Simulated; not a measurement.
Level of theory: DFT PBE, scalar-relativistic, plane waves, PAW, and for the lanthanide a 4f-in-core norm-conserving potential. Settings: cutoff 690 eV, Γ-centred meshes spaced at most about 0.3 Å⁻¹, and about 0.25 Å⁻¹ or finer for metals (2π included), Gaussian smearing. No spin polarisation.

These are static total energies at zero pressure.

Two forms of TmO₄ were relaxed alike.

A.

```
Tm O
1.0
    -2.24404    2.24404    3.02501
     2.24404   -2.24404    3.02501
     2.24404    2.24404   -3.02501
Tm O
1 4
Direct
  0.00000 0.00000 0.00000
  0.50000 0.00000 0.50000
  0.00000 0.50000 0.50000
  0.39485 0.39485 0.00000
  0.60515 0.60515 0.00000
```

B.

```
Tm O
1.0
     1.63460    0.94374    8.65494
    -1.63460    0.94374    8.65494
     0.00000   -1.88748    8.65494
Tm O
1 4
Direct
  0.00000 0.00000 0.00000
  0.62588 0.62588 0.62588
  0.17315 0.17315 0.17315
  0.82685 0.82685 0.82685
  0.37412 0.37412 0.37412
```

Question: Which would you expect to be lower, and how large is the difference?

Answer: A is lower, by 108 meV/atom. A has space group I4/mmm (No. 139), 12.2 Å³/atom and no gap on its mesh; B has space group R-3m (No. 166), 16.0 Å³/atom and no gap. A holds O–O pairs (shortest 1.27 Å, as in superoxide); in B the shortest O–O distance is 1.92 Å. In A, Tm is surrounded by 4 O at 2.24 Å and 2 O at 2.39 Å; O on a site of symmetry mmm is surrounded by 2 Tm at 2.24 Å and 4 O at 2.33 Å; O on a site of symmetry 4mm has 1 O at 1.27 Å, 4 O at 2.33 Å and 1 Tm at 2.39 Å. In B, Tm is surrounded by 6 O at 2.16 Å; O on its first site is surrounded by 3 Tm at 2.16 Å; O on its second site has 3 O at 1.92 Å (long against the sum of covalent radii). Both come from invented guesses.

Weakly bound directions are ill-defined at this level, which has no dispersion term (R-3m), and this can change margins and order among such cells. In I4/mmm, R-3m an odd number of valence electrons (the lanthanide is held trivalent, its 4f shell in the core) allows no gap without spin; another valence of the lanthanide, a larger cell or a magnetic state could open one. A magnetic state wasn't ruled out in cells without spin, among them I4/mmm, R-3m. Cells relaxed within their symmetry can be saddle points.

The lanthanide is trivalent by construction, without f bands, f moments or other valences.
